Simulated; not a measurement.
## Be started on a Si site in β-Si3N4, 42 atoms, charge −2

Method: DFT, PBEsol, PAW, plane waves.

Command:

```sh
dft run in.yaml --threads 8 --pin off --max-ram 76000MiB --runs-dir r --events-out ev --progress --plain --backend cuda --devices 0,
```

The input less its lattice and atoms:

```yaml
crystal:
  symmetry: { detect: false }
kpoints:
  mp_grid: { grid: [1, 1, 1], shift: [0.25, 0.25, 0.25] }
hamiltonian:
  xc: pbesol
total_charge: -2
scf:
  occupations: { method: fermi_dirac, width: 0.01 }
relax:
  f_tol: 0.03
  max_steps: 80
  escape_saddle: false
  adjacent_minimum: "off"
output:
  forces: true
  eigenvalues: true
  populations: true
  charged_corrections: { epsilon: 8 }
```

Start:

```
Si Be N
1.0
     7.62472    0.00000    0.00000
    -3.81236    6.60320    0.00000
     0.00000    0.00000    8.73130
Si Be N
17 1 24
Direct
  0.17239 0.77214 0.07994
  0.17545 0.77024 0.41643
  0.17195 0.77155 0.75181
  0.23630 0.40532 0.07808
  0.23190 0.40251 0.75113
  0.59270 0.83020 0.08173
  0.58814 0.82071 0.41793
  0.59265 0.82296 0.75301
  0.82762 0.23324 0.25114
  0.82350 0.23229 0.58395
  0.82330 0.22958 0.91792
  0.76656 0.59084 0.25098
  0.76599 0.58959 0.58125
  0.76560 0.59403 0.91701
  0.40517 0.17905 0.25130
  0.40737 0.17317 0.58170
  0.40480 0.17047 0.91162
  0.23759 0.41022 0.41865
  0.33412 0.66936 0.07865
  0.33474 0.66825 0.41756
  0.33330 0.66542 0.75142
  0.66165 0.33526 0.24697
  0.66874 0.33420 0.58287
  0.66154 0.33291 0.91572
  0.33259 0.03023 0.08396
  0.32785 0.02734 0.41526
  0.33351 0.02970 0.75031
  0.97229 0.30256 0.08175
  0.97056 0.30247 0.41952
  0.97024 0.30306 0.74858
  0.69741 0.66879 0.08298
  0.70347 0.67029 0.41383
  0.69161 0.66583 0.75209
  0.66626 0.96880 0.24811
  0.66865 0.97442 0.58181
  0.66597 0.96950 0.92309
  0.02587 0.69852 0.25655
  0.02946 0.69867 0.58128
  0.02525 0.69882 0.91931
  0.30300 0.33155 0.25259
  0.30049 0.32810 0.58416
  0.29725 0.32826 0.91737
```

Steps:

```
 step  energy less the first (eV)  largest force component (eV/Å)
start                       0.000                           4.240
    1                      -0.919                           2.481
    2                      -1.318                           0.323
    3                      -1.345                           0.112
    4                      -1.347                           0.027
```

A structure on the way, about -0.92 eV from the start:

```xyz
42
Lattice="7.6247 0.0000 0.0000 -3.8124 6.6032 0.0000 0.0000 0.0000 8.7313" Properties=species:S:1:pos:R:3 pbc="T T T"
Si   -1.6071    5.0816    0.7123
Si   -1.5798    5.0706    3.6327
Si   -1.6124    5.0771    6.5509
Si    0.2433    2.6646    0.7216
Si    0.2309    2.6542    6.5349
Si    1.3550    5.4726    0.7225
Si    1.3352    5.4166    3.6452
Si    1.3703    5.4349    6.5596
Si    5.4317    1.5424    2.2157
Si    5.4112    1.5347    5.0755
Si    5.4065    1.5295    8.0111
Si    3.5876    3.9060    2.1929
Si    3.5861    3.8988    5.0745
Si    3.5793    3.9273    8.0075
Si    2.3967    1.1863    2.1891
Si    2.4161    1.1602    5.0794
Si    2.4307    1.1358    7.9776
Be    0.2295    2.6942    3.6453
N    -0.0004    4.4015    0.6959
N    -0.0001    4.3987    3.6442
N     0.0015    4.3876    6.5698
N     3.7845    2.2070    2.1571
N     3.8176    2.2017    5.1060
N     3.7845    2.2035    7.9883
N     2.4224    0.1913    0.7288
N     2.4022    0.1884    3.6292
N     2.4213    0.1927    6.5554
N     6.2428    1.9993    0.7230
N     6.2466    1.9979    3.6539
N     6.2401    1.9906    6.5393
N     2.7773    4.4304    0.7227
N     2.7966    4.4397    3.6244
N     2.7635    4.4304    6.5617
N     1.3989    6.4010    2.1705
N     1.3925    6.4201    5.0887
N     1.3913    6.4052    8.0378
N    -2.4642    4.6230    2.2157
N    -2.4540    4.6307    5.0834
N    -2.4586    4.6209    8.0181
N     1.0340    2.1831    2.1940
N     1.0382    2.1793    5.1003
N     1.0001    2.1585    8.0124
```

End:

```xyz
42
Lattice="7.6247 0.0000 0.0000 -3.8124 6.6032 0.0000 0.0000 0.0000 8.7313" Properties=species:S:1:pos:R:3 pbc="T T T"
Si   -1.5987    5.0596    0.7350
Si   -1.5522    5.0420    3.6385
Si   -1.5987    5.0597    6.5419
Si    0.2306    2.6617    0.7715
Si    0.2307    2.6616    6.5058
Si    1.3578    5.4569    0.7354
Si    1.3309    5.4235    3.6383
Si    1.3580    5.4570    6.5411
Si    5.4304    1.5478    2.2239
Si    5.4303    1.5481    5.0526
Si    5.4093    1.5486    8.0038
Si    3.5797    3.9083    2.1898
Si    3.5797    3.9084    5.0857
Si    3.5788    3.9222    8.0035
Si    2.3845    1.1761    2.1919
Si    2.3846    1.1763    5.0849
Si    2.4141    1.1478    8.0041
Be    0.2078    2.6785    3.6391
N    -0.0061    4.3931    0.7075
N    -0.0003    4.3935    3.6382
N    -0.0057    4.3932    6.5695
N     3.8063    2.1968    2.1695
N     3.8064    2.1969    5.1073
N     3.7982    2.2051    8.0043
N     2.4188    0.1884    0.7240
N     2.3969    0.1980    3.6385
N     2.4188    0.1885    6.5529
N     6.2388    1.9916    0.7271
N     6.2456    1.9876    3.6385
N     6.2385    1.9924    6.5499
N     2.7778    4.4402    0.7239
N     2.7937    4.4523    3.6381
N     2.7780    4.4403    6.5522
N     1.4083    6.4037    2.1771
N     1.4082    6.4039    5.0993
N     1.4012    6.4092    8.0038
N    -2.4566    4.6257    2.1793
N    -2.4565    4.6256    5.0967
N    -2.4544    4.6217    8.0036
N     1.0332    2.1854    2.1711
N     1.0333    2.1855    5.1058
N     1.0090    2.1673    8.0041
```

The calculation finished and met its thresholds.

Time: 4.1 s of wall time on one NVIDIA GB300 with 8 processor threads, on a host shared with other runs; peak host memory 1.8 GiB.

Q: How much energy did the relaxation gain, and which atom moved most?

A: 1.35 eV in 4 steps, from a start with small random displacements; atom 4 (Si) moved 0.09 Å, the median atom 0.03 Å (drift of the whole cell removed).

The one k point has no symmetry partners, which can distort the end along one axis.
